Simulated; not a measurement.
Level of theory: DFT PBE, scalar-relativistic, plane waves, PAW. All cells share a 420 eV cutoff and Γ-centred k meshes spaced at most about 0.3 Å⁻¹ (about 0.25 or finer for metals, 2π included). No spin polarisation.

All energies are static (0 K, no zero-point motion).

Two relaxed structures of W₂CN₄:

1.

```cif
data_structure
_symmetry_space_group_name_H-M 'Pm'
_symmetry_Int_Tables_number 6
_cell_length_a 5.4098
_cell_length_b 2.8778
_cell_length_c 6.1919
_cell_angle_alpha 90.000
_cell_angle_beta 111.510
_cell_angle_gamma 90.000
_cell_volume 89.69
loop_
_atom_site_label
_atom_site_type_symbol
_atom_site_symmetry_multiplicity
_atom_site_Wyckoff_symbol
_atom_site_fract_x
_atom_site_fract_y
_atom_site_fract_z
_atom_site_occupancy
W1 W 1 a 0.97711 0.00000 0.97066 1
W2 W 1 b 0.10794 0.50000 0.54597 1
C1 C 1 b 0.43305 0.50000 0.84048 1
N1 N 1 a 0.89915 0.00000 0.61636 1
N2 N 1 b 0.70099 0.50000 0.92126 1
N3 N 1 a 0.11121 0.00000 0.31452 1
N4 N 1 b 0.26585 0.50000 0.95586 1
```

2.

```cif
data_structure
_symmetry_space_group_name_H-M 'P-6m2'
_symmetry_Int_Tables_number 187
_cell_length_a 2.9581
_cell_length_b 2.9581
_cell_length_c 10.9617
_cell_angle_alpha 90.000
_cell_angle_beta 90.000
_cell_angle_gamma 120.000
_cell_volume 83.07
loop_
_atom_site_label
_atom_site_type_symbol
_atom_site_symmetry_multiplicity
_atom_site_Wyckoff_symbol
_atom_site_fract_x
_atom_site_fract_y
_atom_site_fract_z
_atom_site_occupancy
W1 W 2 h 0.33333 0.66667 0.75169 1
C1 C 1 a 0.00000 0.00000 0.00000 1
N1 N 2 g 0.00000 0.00000 0.65626 1
N2 N 2 g 0.00000 0.00000 0.88549 1
```

Question: Which form is favoured at zero pressure, and by what margin per atom?

Answer: Cell 1 is lower, by 33 meV/atom. Cell 1 has space group Pm (No. 6), 12.8 Å³/atom and a gap of 0.09 eV on its mesh; cell 2 has space group P-6m2 (No. 187), 11.9 Å³/atom and no gap. The shortest distance is 1.34 Å (C–N) in cell 1 and 1.26 Å (C–N) in cell 2. Even the lower one lies +0.14 eV/atom against the reference forms of the elements (uncorrected), a margin that errors in the energy of the gaseous reference can exceed. In cell 1, W on its first site is surrounded by 6 N at 1.98–2.15 Å and 2 W at 2.88 Å; C is surrounded by 2 N at 1.34–1.35 Å and 1 W at 2.02 Å; N on its first site is surrounded by 3 W at 1.97–2.08 Å; 4 more sites not described. In cell 2, W has 3 N at 2.00 Å, 3 N at 2.25 Å and 6 W at 2.96 Å; around C lie 2 N at 1.26 Å; N on its first site is surrounded by 3 W at 2.00 Å; 1 more site not described. Both come from invented guesses. The lowest form computed isn't among them: it has space group Fd-3m (No. 227), 8.9 Å³/atom and lies 100 meV/atom below the best shown.

Weakly bound directions are ill-defined at this level, which has no dispersion term (P-6m2), and this can change margins and order among such cells. These runs have no spin–orbit coupling, which can matter for W. Kohn–Sham gaps at this level usually fall short of measured ones. Cells relaxed within their symmetry can be saddle points. Some candidate types were left out of the draw beforehand, so a known form may be missing.
